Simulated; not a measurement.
Band table of As (flat honeycomb layer)

```
As
1.0
     4.38206    0.00000    0.00000
    -2.19103    3.79497    0.00000
     0.00000    0.00000   16.00000
As
2
Direct
  0.33333 0.66667 0.50000
  0.66667 0.33333 0.50000
```

The layer was relaxed from a prototype, whose stability wasn't tested.

Computed with an electronic-structure code; functional PBE, with spin–orbit coupling. Settings: a Γ-centred 9×9×1 k mesh, Fermi–Dirac smearing of 0.02 eV, no spin polarisation. Methods: LAPW: all electrons, basis error target 1 meV/atom.

This run: spin-orbit coupling on.

Path points, in fractions of the reciprocal vectors: Γ (0.000, 0.000, 0.000), M (0.500, 0.000, 0.000), K (0.333, 0.333, 0.000). Levels in eV from the Fermi level; bands 37 to 54, counted from the lowest band of the run. The gap is zero.

```
# k(1/Å) point b37 b38 b39 b40 b41 b42 b43 b44 b45 b46 b47 b48 b49 b50 b51 b52 b53 b54
0.000 Γ -12.97 -12.97 -6.01 -6.01 -3.07 -3.07 -2.85 -2.85 -2.85 -2.85 1.75 1.75 1.91 1.91 2.84 2.84 3.72 3.72
0.207 - -12.84 -12.84 -6.74 -6.74 -3.15 -3.15 -2.72 -2.72 -2.30 -2.30 1.80 1.80 2.29 2.29 2.48 2.48 3.91 3.91
0.414 - -12.47 -12.47 -8.04 -8.04 -3.52 -3.52 -2.35 -2.35 -1.53 -1.53 1.60 1.60 2.30 2.30 3.46 3.46 4.41 4.41
0.621 - -11.92 -11.92 -9.23 -9.23 -3.81 -3.81 -1.80 -1.80 -1.32 -1.32 0.64 0.64 3.68 3.68 4.92 4.92 5.19 5.19
0.828 M -11.52 -11.52 -9.85 -9.85 -3.92 -3.92 -1.45 -1.45 -1.28 -1.28 0.09 0.09 4.82 4.82 5.79 5.79 6.16 6.16
0.947 - -11.47 -11.47 -9.90 -9.90 -4.12 -4.12 -1.37 -1.37 -0.95 -0.95 0.05 0.05 4.29 4.29 6.13 6.13 6.16 6.16
1.067 - -11.32 -11.32 -10.07 -10.07 -4.48 -4.48 -1.22 -1.22 -0.15 -0.15 -0.04 -0.04 3.48 3.48 5.67 5.67 6.19 6.19
1.186 - -11.07 -11.07 -10.35 -10.35 -4.74 -4.74 -0.98 -0.98 -0.34 -0.34 0.94 0.94 2.66 2.66 5.34 5.34 5.88 5.88
1.306 K -10.73 -10.73 -10.71 -10.71 -4.83 -4.83 -0.67 -0.67 -0.66 -0.66 1.77 1.77 1.98 1.98 5.24 5.24 5.68 5.68
1.545 - -11.56 -11.56 -9.74 -9.74 -4.54 -4.54 -1.45 -1.45 0.19 0.19 0.46 0.46 2.36 2.36 5.57 5.57 5.61 5.61
1.784 - -12.31 -12.31 -8.42 -8.42 -3.88 -3.88 -2.18 -2.18 -0.85 -0.85 1.31 1.31 1.94 1.94 4.31 4.31 4.63 4.63
2.023 - -12.80 -12.80 -6.93 -6.93 -3.23 -3.23 -2.67 -2.67 -2.12 -2.12 1.77 1.77 2.35 2.35 2.50 2.50 3.97 3.97
2.262 Γ -12.97 -12.97 -6.01 -6.01 -3.07 -3.07 -2.85 -2.85 -2.85 -2.85 1.75 1.75 1.91 1.91 2.84 2.84 3.72 3.72
```

The run behind this (2 atoms in its input) took 2.6 min on 2 threads of Arm Neoverse V1, with a peak memory of 1.1 GiB. Command: `dft run input.yaml --threads 2 --pin off --max-ram 4096MiB --backend cpu --events-out ev --progress --plain --runs-dir out`. The host was shared, and the program was a development build.
